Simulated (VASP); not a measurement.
# Mo₁₇S₃₆: training a force field on the fly along a reaction coordinate

Mo₁₇S₃₆, defect, 53 atoms in the cell. PBE, machine-learned force field trained on the fly; PAW potentials Mo, S (PBE set).

## Input

INCAR.step1:
```
  PREC = Normal
  ENCUT = 290
  EDIFF = 1E-5
  LREAL = Auto
  ALGO = Fast
  NELMIN = 4
  NELM = 100
  ISYM = 0
  ISMEAR = 0
  SIGMA = 0.05
  LWAVE = F
  LCHARG = F
  NELECT = 322.0
  IBRION = 0
  ISIF = 2
  TEBEG = 300
  POTIM = 2.0
  RANDOM_SEED = 570072 0 0
  MDALGO = 1
  ANDERSEN_PROB = 0.1
  NSW = 80
  INCREM = 0.0
  ML_LMLFF = T
  ML_MODE = train
  ML_CTIFOR = 1E-6
  ML_ICRITERIA = 0
  ML_NMDINT = 1
```

INCAR.step2, as INCAR.step1 but for:
```
- TEBEG = 300
- RANDOM_SEED = 570072 0 0
- NSW = 80
- INCREM = 0.0
- ML_CTIFOR = 1E-6
- ML_ICRITERIA = 0
- ML_NMDINT = 1
+ TEBEG = 390
+ RANDOM_SEED = 756938 0 0
+ NSW = 1500
+ INCREM = 0.0025352
+ ML_CTIFOR = 0.02
```

INCAR.step3, as INCAR.step2 but for:
```
- RANDOM_SEED = 756938 0 0
- INCREM = 0.0025352
+ RANDOM_SEED = 411430 0 0
+ INCREM = -0.0025352
```

INCAR.step4:
```
  PREC = Normal
  ENCUT = 290
  EDIFF = 1E-5
  LREAL = Auto
  ALGO = Fast
  NELMIN = 4
  NELM = 100
  ISYM = 0
  ISMEAR = 0
  SIGMA = 0.05
  LWAVE = F
  LCHARG = F
  NELECT = 322.0
  ML_LMLFF = T
  ML_MODE = refit
```

INCAR.step5:
```
  PREC = Normal
  ENCUT = 290
  ISYM = 0
  ISMEAR = 0
  SIGMA = 0.05
  LWAVE = F
  LCHARG = F
  ML_LMLFF = T
  ML_MODE = run
  NWRITE = 0
  IBRION = 0
  ISIF = 2
  TEBEG = 300
  POTIM = 2.0
  RANDOM_SEED = 557003 0 0
  MDALGO = 1
  ANDERSEN_PROB = 0.04
  NSW = 3600
  ML_OUTBLOCK = 10
  LBLUEOUT = T
  INCREM = 0.0010563333
```

INCAR.step6:
```
  PREC = Normal
  ENCUT = 290
  ISYM = 0
  ISMEAR = 0
  SIGMA = 0.05
  LWAVE = F
  LCHARG = F
  ML_LMLFF = T
  ML_MODE = run
  NWRITE = 2
  IBRION = -1
  NSW = 0
```

INCAR.step7:
```
  PREC = Normal
  ENCUT = 290
  EDIFF = 1E-5
  LREAL = Auto
  ALGO = Fast
  NELMIN = 4
  NELM = 100
  ISYM = 0
  ISMEAR = 0
  SIGMA = 0.05
  LWAVE = F
  LCHARG = F
  NELECT = 322.0
```

KPOINTS.step1:
```
k-points
0
Gamma
  1 1 1
```

KPOINTS.step8:
```
k-points
0
Gamma
  2 2 2
```

ICONST:
```
X 1 0
Y 1 0
X 4 0
Y 4 0
X 6 0
Y 6 0
X 27 0
Y 27 0
X 30 0
Y 30 0
X 31 0
Y 31 0
X 45 0
Y 45 0
X 48 0
Y 48 0
X 49 0
Y 49 0
S 4.7535 -9.507 -0.5941875 1.188375 -0.5941875 1.188375 -0.5941875 1.188375 -0.5941875 1.188375 -0.5941875 1.188375 -0.5941875 1.188375 -0.5941875 1.188375 -0.5941875 1.188375 0
```

POSCAR.step1:
```
Mo17S36
1.0
    9.5070000000      0.0000000000      0.0000000000
   -4.7535000000      8.2333035138      0.0000000000
    0.0000000000      0.0000000000     12.3240000000
Mo S
17 36
Selective dynamics
Direct
    0.5000000000      0.7000000000      0.5000000000  T T T
    0.5000000000      0.0000000000      0.5000000000  T T T
    0.8333333300      0.3333333300      0.5000000000  T T T
    0.8333333300      0.6666666700      0.5000000000  T T T
    0.8333333300      0.0000000000      0.5000000000  T T T
    0.1666666700      0.3333333300      0.5000000000  T T T
    0.1666666700      0.6666666700      0.5000000000  T T T
    0.1666666700      0.0000000000      0.5000000000  T T T
    0.3888888900      0.4444444500      0.0000000000  T T T
    0.3888888900      0.7777777800      0.0000000000  T T T
    0.3888888900      0.1111111100      0.0000000000  T T T
    0.7222222200      0.4444444500      0.0000000000  T T T
    0.7222222200      0.7777777800      0.0000000000  T T T
    0.7222222200      0.1111111100      0.0000000000  T T T
    0.0555555500      0.4444444500      0.0000000000  T T T
    0.0555555500      0.7777777800      0.0000000000  F F F
    0.0555555500      0.1111111100      0.0000000000  T T T
    0.5000000000      0.3333333300      0.1270000000  T T T
    0.5000000000      0.6666666700      0.1270000000  T T T
    0.5000000000      0.0000000000      0.1270000000  T T T
    0.8333333300      0.3333333300      0.1270000000  T T T
    0.8333333300      0.6666666700      0.1270000000  T T T
    0.8333333300      0.0000000000      0.1270000000  T T T
    0.1666666700      0.3333333300      0.1270000000  T T T
    0.1666666700      0.6666666700      0.1270000000  T T T
    0.1666666700      0.0000000000      0.1270000000  T T T
    0.3888888900      0.4444444500      0.6270000000  T T T
    0.3888888900      0.7777777800      0.6270000000  T T T
    0.3888888900      0.1111111100      0.6270000000  T T T
    0.7222222200      0.4444444500      0.6270000000  T T T
    0.7222222200      0.7777777800      0.6270000000  T T T
    0.7222222200      0.1111111100      0.6270000000  T T T
    0.0555555500      0.4444444500      0.6270000000  T T T
    0.0555555500      0.7777777800      0.6270000000  T T T
    0.0555555500      0.1111111100      0.6270000000  T T T
    0.5000000000      0.3333333300      0.8730000000  T T T
    0.5000000000      0.6666666700      0.8730000000  T T T
    0.5000000000      0.0000000000      0.8730000000  T T T
    0.8333333300      0.3333333300      0.8730000000  T T T
    0.8333333300      0.6666666700      0.8730000000  T T T
    0.8333333300      0.0000000000      0.8730000000  T T T
    0.1666666700      0.3333333300      0.8730000000  T T T
    0.1666666700      0.6666666700      0.8730000000  T T T
    0.1666666700      0.0000000000      0.8730000000  T T T
    0.3888888900      0.4444444500      0.3730000000  T T T
    0.3888888900      0.7777777800      0.3730000000  T T T
    0.3888888900      0.1111111100      0.3730000000  T T T
    0.7222222200      0.4444444500      0.3730000000  T T T
    0.7222222200      0.7777777800      0.3730000000  T T T
    0.7222222200      0.1111111100      0.3730000000  T T T
    0.0555555500      0.4444444500      0.3730000000  T T T
    0.0555555500      0.7777777800      0.3730000000  T T T
    0.0555555500      0.1111111100      0.3730000000  T T T
```

POSCAR.step6:
```
Mo17S36
   1.00000000000000
     9.5069999999999997    0.0000000000000000    0.0000000000000000
    -4.7534999999999998    8.2333035137999993    0.0000000000000000
     0.0000000000000000    0.0000000000000000   12.3239999999999998
  Mo              S
    17    36
Selective dynamics
Direct
  0.4891760600    0.6472230100    0.4931790600  T T T
  0.4750981600    0.9678490200    0.4933012700  T T T
  0.8198972100    0.3118705500    0.4925097100  T T T
  0.8115266400    0.6403041200    0.5026738700  T T T
  0.8119487100    0.9834840800    0.5008089300  T T T
  0.1564763200    0.3197769500    0.4962347000  T T T
  0.1466886400    0.6434300700    0.4910231100  T T T
  0.1377778800    0.9670520900    0.4973980500  T T T
  0.3616677400    0.4270826000    1.0073512900  T T T
  0.3870537400    0.7804772100    1.0092271300  T T T
  0.3847262100    0.1078559200    0.9973682600  T T T
  0.7172306900    0.4593997500    1.0029911400  T T T
  0.7147485800    0.7807928600    1.0031050200  T T T
  0.7139580800    0.1136164000    1.0017011700  T T T
  0.0481498800    0.4405516400    0.9996194500  T T T
  0.0555555500    0.7777777800    0.0000000000  F F F
  0.0406129500    0.1045723600    1.0109073500  T T T
  0.4861809400    0.3275510300    0.1218018700  T T T
  0.4955286300    0.6596948400    0.1339889400  T T T
  0.5047647100    0.0107962300    0.1263876900  T T T
  0.8329021800    0.3310015900    0.1371258500  T T T
  0.8300756400    0.6661587800    0.1266618200  T T T
  0.8101079200   -0.0015348600    0.1324694600  T T T
  0.1460384700    0.3270629500    0.1355565700  T T T
  0.1600694600    0.6635541000    0.1238204500  T T T
  0.1622985600   -0.0030485000    0.1281220100  T T T
  0.3641319700    0.4313290100    0.6364692900  T T T
  0.3637656100    0.7486161500    0.6164633800  T T T
  0.3642714700    0.0779297800    0.6278958500  T T T
  0.7115961000    0.4242750800    0.6283410500  T T T
  0.7062687300    0.7598683200    0.6244146800  T T T
  0.6870548400    0.0929045400    0.6198930400  T T T
  0.0413118800    0.4292618400    0.6156558200  T T T
  0.0354483900    0.7492225900    0.6211871100  T T T
  0.0436438100    0.0955898400    0.6230036900  T T T
  0.4969632200    0.3441745900    0.8749918900  T T T
  0.4895792200    0.6599665400    0.8884819000  T T T
  0.4913648600    0.0001170600    0.8711448900  T T T
  0.8205557500    0.3324473200    0.8827239300  T T T
  0.8245000100    0.6748386200    0.8754954400  T T T
  0.8266599800    1.0016343500    0.8722521200  T T T
  0.1629460300    0.3301374600    0.8775732800  T T T
  0.1662047500    0.6709966600    0.8797377400  T T T
  0.1509137300   -0.0007469100    0.8729115100  T T T
  0.3861633000    0.4085606200    0.3780346500  T T T
  0.3714416600    0.7401732800    0.3605791500  T T T
  0.3594485200    0.0798799200    0.3761667300  T T T
  0.7152734700    0.4145358900    0.3592807700  T T T
  0.7113426300    0.7628499200    0.3715963000  T T T
  0.6910747300    0.0849132400    0.3724643600  T T T
  0.0466339200    0.4305830600    0.3717238600  T T T
  0.0257140100    0.7481483200    0.3722948500  T T T
  0.0446915800    0.1035650800    0.3763328900  T T T
```

POSCAR.step9:
```
Mo17S36
   1.00000000000000
     9.5069999999999997    0.0000000000000000    0.0000000000000000
    -4.7534999999999998    8.2333035137999993    0.0000000000000000
     0.0000000000000000    0.0000000000000000   12.3239999999999998
  Mo              S
    17    36
Selective dynamics
Direct
  0.5301566900    0.5027429700    0.5089579200  T T T
  0.4820306700    0.9819972900    0.4939671100  T T T
  0.8138362900    0.3033832000    0.5074889400  T T T
  0.8547036500    0.6606776800    0.5188557100  T T T
  0.8198577700    0.9688397400    0.5149865200  T T T
  0.1513443100    0.3234471600    0.5076444000  T T T
  0.1735288500    0.6437263100    0.5011443700  T T T
  0.1633311200    0.9839339300    0.4968005000  T T T
  0.3974499500    0.4387661000    1.0065899000  T T T
  0.3937005600    0.7721361200    1.0024325300  T T T
  0.3878852100    0.0997753300    1.0089488800  T T T
  0.7208653200    0.4317383200    0.9998843400  T T T
  0.7317278400    0.7753371500    1.0003466400  T T T
  0.7178055500    0.1024578200    1.0004938500  T T T
  0.0560932000    0.4368138800    0.9977986200  T T T
  0.0555555500    0.7777777800    0.0000000000  F F F
  0.0488004200    0.0970343400    1.0023375500  T T T
  0.5011974200    0.3199427700    0.1331468100  T T T
  0.5098811100    0.6674033600    0.1316552800  T T T
  0.4940294800   -0.0152157800    0.1306626600  T T T
  0.8412224700    0.3330846100    0.1248082200  T T T
  0.8359684400    0.6587474000    0.1317028600  T T T
  0.8276389400   -0.0077482300    0.1234863300  T T T
  0.1598381200    0.3255364300    0.1242195300  T T T
  0.1647384700    0.6571675500    0.1229064400  T T T
  0.1536522200   -0.0121127800    0.1295090400  T T T
  0.3428562800    0.4156736100    0.6507596900  T T T
  0.4470272600    0.7124569200    0.5461634500  T T T
  0.3957452200    0.1256977200    0.5959358700  T T T
  0.6908916900    0.4114485100    0.6403628400  T T T
  0.7133031700    0.7406120400    0.6323814600  T T T
  0.6908720500    0.0652455800    0.6302696600  T T T
  0.0430729700    0.4389591200    0.6319893700  T T T
  0.0746575300    0.7748612100    0.6326184400  T T T
  0.0555973700    0.0874194100    0.6259021800  T T T
  0.4944904100    0.3135412100    0.8779439200  T T T
  0.5010425200    0.6538516400    0.8770185000  T T T
  0.5053030200   -0.0031823000    0.8739787000  T T T
  0.8453561300    0.3343655800    0.8724149700  T T T
  0.8359237700    0.6540943200    0.8780724800  T T T
  0.8303357400    1.0031447800    0.8730017000  T T T
  0.1698226800    0.3195881400    0.8785961700  T T T
  0.1693292800    0.6656476600    0.8781616500  T T T
  0.1627717500   -0.0066406300    0.8758939200  T T T
  0.3487314800    0.4330204900    0.3685880400  T T T
  0.3787582900    0.7677651700    0.3544854400  T T T
  0.3779602600    0.0946880500    0.3614694600  T T T
  0.7108320400    0.4312582400    0.3947603000  T T T
  0.7131416100    0.7493275000    0.3891870000  T T T
  0.7143953400    0.0824385300    0.3803295700  T T T
  0.0324904100    0.4245677800    0.3794944700  T T T
  0.0586072300    0.7643227600    0.3782655200  T T T
  0.0389601500    0.0844948300    0.3825715700  T T T
```

Commands (each step's output is kept before the next begins):
```
cat potpaw_PBE.64/Mo/POTCAR potpaw_PBE.64/S/POTCAR > POTCAR
cp INCAR.step1 INCAR
cp KPOINTS.step1 KPOINTS
cp POSCAR.step1 POSCAR
mpirun -np 8 vasp_gam > vasp.out
cp ML_ABN ../ML_AB
cp CONTCAR POSCAR
cp ../ML_AB ML_AB
cp INCAR.step2 INCAR
mpirun -np 8 vasp_gam > vasp.out
cp ML_ABN ../ML_AB
cp CONTCAR POSCAR
cp ../ML_AB ML_AB
cp INCAR.step3 INCAR
mpirun -np 8 vasp_gam > vasp.out
cp ML_ABN ../ML_AB
cp ML_FFN ../ML_FF.bayes
cp CONTCAR POSCAR
cp ../ML_AB ML_AB
cp INCAR.step4 INCAR
mpirun -np 8 vasp_gam > vasp.out
cp ML_FFN ../ML_FF
cp ../ML_FF ML_FF
cp INCAR.step5 INCAR
mpirun -np 8 vasp_gam > vasp.out
cp XDATCAR ../XDATCAR.path
# POSCAR: frame 29 of ../XDATCAR.path
cp INCAR.step6 INCAR
cp POSCAR.step6 POSCAR
mpirun -np 8 vasp_gam > vasp.out
rm ML_AB
# POSCAR: frame 29 of ../XDATCAR.path
cp INCAR.step7 INCAR
mpirun -np 8 vasp_gam > vasp.out
# POSCAR: frame 29 of ../XDATCAR.path
cp KPOINTS.step8 KPOINTS
mpirun -np 8 vasp_std > vasp.out
# POSCAR: frame 180 of ../XDATCAR.path
cp INCAR.step6 INCAR
cp KPOINTS.step1 KPOINTS
cp POSCAR.step9 POSCAR
mpirun -np 8 vasp_gam > vasp.out
# POSCAR: frame 180 of ../XDATCAR.path
cp INCAR.step7 INCAR
mpirun -np 8 vasp_gam > vasp.out
# POSCAR: frame 180 of ../XDATCAR.path
cp KPOINTS.step8 KPOINTS
mpirun -np 8 vasp_std > vasp.out
```

## Result

- Force error of the fit (eV/Å): 0.085
- Energy error of the fit (eV/atom): 0.0011
- DFT steps: 279

The training runs are MD at 300 to 390 K, 6.2 ps in all.

Reaction coordinate: Mo hopping into a neighbouring vacancy.

Between a frame near the start and one halfway, the force field gives 1.827 eV and DFT 3.579 eV (3.063 eV on a denser k mesh).

So the force field is off by 1.75 eV there.

ICONST:
```
X 1 0
Y 1 0
X 4 0
Y 4 0
X 6 0
Y 6 0
X 27 0
Y 27 0
X 30 0
Y 30 0
X 31 0
Y 31 0
X 45 0
Y 45 0
X 48 0
Y 48 0
X 49 0
Y 49 0
S 4.7535 -9.507 -0.5941875 1.188375 -0.5941875 1.188375 -0.5941875 1.188375 -0.5941875 1.188375 -0.5941875 1.188375 -0.5941875 1.188375 -0.5941875 1.188375 -0.5941875 1.188375 0
```

ML_LOGFILE.step1:
```
# STATUS This line describes the overall status of each step.
# STATUS
# STATUS nstep ..... MD time step or input structure counter
# STATUS state ..... One-word description of step action
# STATUS             - "accurate"  (1) : Errors are low, force field is used
# STATUS             - "threshold" (2) : Errors exceeded threshold, structure is sampled from ab initio
# STATUS             - "learning"  (3) : Stored configurations are used for training force field
# STATUS             - "critical"  (4) : Errors are high, ab initio sampling and learning is enforced
# STATUS             - "predict"   (5) : Force field is used in prediction mode only, no error checking
# STATUS             - "predfast"  (6) : Prediction mode only, no error checking, no error estimates
# STATUS             - "interval"  (7) : Errors exceeded threshold, but too close to last sampling (ML_NMDINT)
# STATUS is ........ Integer representation of above one-word description (integer in parenthesis)
# STATUS doabin .... Perform ab initio calculation (T/F)
# STATUS iff ....... Force field available (T/F, False after startup hints to possible convergence problems)
[... 34 lines left out ...]
BEEF                   77   2.58930500E-06   2.84540698E-02   1.08718425E-02   1.00000000E-06   1.63805975E-01   1.39204495E-01
BEEF                   78   2.60246167E-06   2.84826360E-02   1.08044688E-02   1.00000000E-06   1.69147063E-01   1.40405055E-01
BEEF                   79   2.60600020E-06   2.81612684E-02   1.07705735E-02   1.00000000E-06   1.77377632E-01   1.42185081E-01
BEEF                   80   2.59898791E-06   2.78881048E-02   1.06956987E-02   1.00000000E-06   1.90636298E-01   1.45647422E-01
ERR                    77   5.45351179E-04   7.82429331E-02   4.77235915E-01
ERR                    78   5.62212291E-04   7.79619264E-02   4.96490175E-01
ERR                    79   5.62628001E-04   7.84648045E-02   4.92976493E-01
ERR                    80   5.94923868E-04   7.82840803E-02   5.17237836E-01
```

ML_LOGFILE.step2:
```
# STATUS This line describes the overall status of each step.
# STATUS
# STATUS nstep ..... MD time step or input structure counter
# STATUS state ..... One-word description of step action
# STATUS             - "accurate"  (1) : Errors are low, force field is used
# STATUS             - "threshold" (2) : Errors exceeded threshold, structure is sampled from ab initio
# STATUS             - "learning"  (3) : Stored configurations are used for training force field
# STATUS             - "critical"  (4) : Errors are high, ab initio sampling and learning is enforced
# STATUS             - "predict"   (5) : Force field is used in prediction mode only, no error checking
# STATUS             - "predfast"  (6) : Prediction mode only, no error checking, no error estimates
# STATUS             - "interval"  (7) : Errors exceeded threshold, but too close to last sampling (ML_NMDINT)
# STATUS is ........ Integer representation of above one-word description (integer in parenthesis)
# STATUS doabin .... Perform ab initio calculation (T/F)
# STATUS iff ....... Force field available (T/F, False after startup hints to possible convergence problems)
[... 34 lines left out ...]
BEEF                 1497   5.23870406E-06   3.12625048E-02   1.12393807E-02   6.08276478E-02   3.10371225E-01   2.34832015E-01
BEEF                 1498   5.25745305E-06   3.14906790E-02   1.11634483E-02   6.08276478E-02   3.06127991E-01   2.32716759E-01
BEEF                 1499   5.23361445E-06   3.16614859E-02   1.10667013E-02   6.08276478E-02   3.02854761E-01   2.30623172E-01
BEEF                 1500   5.19069142E-06   3.16066680E-02   1.08782203E-02   5.68701217E-02   2.97728251E-01   2.26619264E-01
ERR                   954   1.17353310E-03   8.76551415E-02   1.17825004E+00
ERR                  1034   1.30901097E-03   8.86801185E-02   1.19880978E+00
ERR                  1113   1.24468563E-03   8.91226890E-02   1.21083235E+00
ERR                  1500   1.24568937E-03   8.95931452E-02   1.20840974E+00
```

ML_LOGFILE.step3:
```
# STATUS This line describes the overall status of each step.
# STATUS
# STATUS nstep ..... MD time step or input structure counter
# STATUS state ..... One-word description of step action
# STATUS             - "accurate"  (1) : Errors are low, force field is used
# STATUS             - "threshold" (2) : Errors exceeded threshold, structure is sampled from ab initio
# STATUS             - "learning"  (3) : Stored configurations are used for training force field
# STATUS             - "critical"  (4) : Errors are high, ab initio sampling and learning is enforced
# STATUS             - "predict"   (5) : Force field is used in prediction mode only, no error checking
# STATUS             - "predfast"  (6) : Prediction mode only, no error checking, no error estimates
# STATUS             - "interval"  (7) : Errors exceeded threshold, but too close to last sampling (ML_NMDINT)
# STATUS is ........ Integer representation of above one-word description (integer in parenthesis)
# STATUS doabin .... Perform ab initio calculation (T/F)
# STATUS iff ....... Force field available (T/F, False after startup hints to possible convergence problems)
[... 34 lines left out ...]
BEEF                 1497   4.86174740E-06   3.31203403E-02   1.09432580E-02   5.88950209E-02   3.08120097E-01   2.30870396E-01
BEEF                 1498   4.87064673E-06   3.30582117E-02   1.09727341E-02   5.88950209E-02   3.13351811E-01   2.34255288E-01
BEEF                 1499   4.82685561E-06   3.29963251E-02   1.09673541E-02   5.88950209E-02   3.18419703E-01   2.37405564E-01
BEEF                 1500   4.84561591E-06   3.28667712E-02   1.09545892E-02   5.88950209E-02   3.22564168E-01   2.39966245E-01
ERR                   764   1.35901123E-03   9.43187330E-02   1.37613631E+00
ERR                   837   1.34482832E-03   9.44318158E-02   1.37334051E+00
ERR                   912   1.27249191E-03   9.46270058E-02   1.38601939E+00
ERR                   978   1.25322940E-03   9.50050654E-02   1.40657356E+00
```

ML_LOGFILE.step4:
```
# STATUS This line describes the overall status of each step.
# STATUS
# STATUS nstep ..... MD time step or input structure counter
# STATUS state ..... One-word description of step action
# STATUS             - "accurate"  (1) : Errors are low, force field is used
# STATUS             - "threshold" (2) : Errors exceeded threshold, structure is sampled from ab initio
# STATUS             - "learning"  (3) : Stored configurations are used for training force field
# STATUS             - "critical"  (4) : Errors are high, ab initio sampling and learning is enforced
# STATUS             - "predict"   (5) : Force field is used in prediction mode only, no error checking
# STATUS             - "predfast"  (6) : Prediction mode only, no error checking, no error estimates
# STATUS             - "interval"  (7) : Errors exceeded threshold, but too close to last sampling (ML_NMDINT)
# STATUS is ........ Integer representation of above one-word description (integer in parenthesis)
# STATUS doabin .... Perform ab initio calculation (T/F)
# STATUS iff ....... Force field available (T/F, False after startup hints to possible convergence problems)
[... 19 lines left out ...]
# BEEF bee_max_stress ... Bayesian error estimate of stresses (max) (kB)
# BEEF bee_ave_stress ... Bayesian error estimate of stresses (average) (kB)
# BEEF              nstep       bee_energy    bee_max_force    bee_ave_force        threshold   bee_max_stress   bee_ave_stress
# BEEF                  2                3                4                5                6                7                8
# SPRSC This line shows the results of sparsification regarding the number
# SPRSC of reference structures and local reference configurations.
# SPRSC
STATUS                  0  learning  3      T      F         0         0
STATUS                  1  accurate  1      F      T         1         1
SPRSC                   0       278       278 Mo       418       418 S        733       733
ERR                     0   1.05069724E-03   8.53372555E-02   1.30683415E+00
```

Limits: the supercell is small and its DFT mesh coarse.

VASP 6.6.1 took 2018 s on 8 cores (Intel Xeon 6975P-C (Granite Rapids)), a shared host.
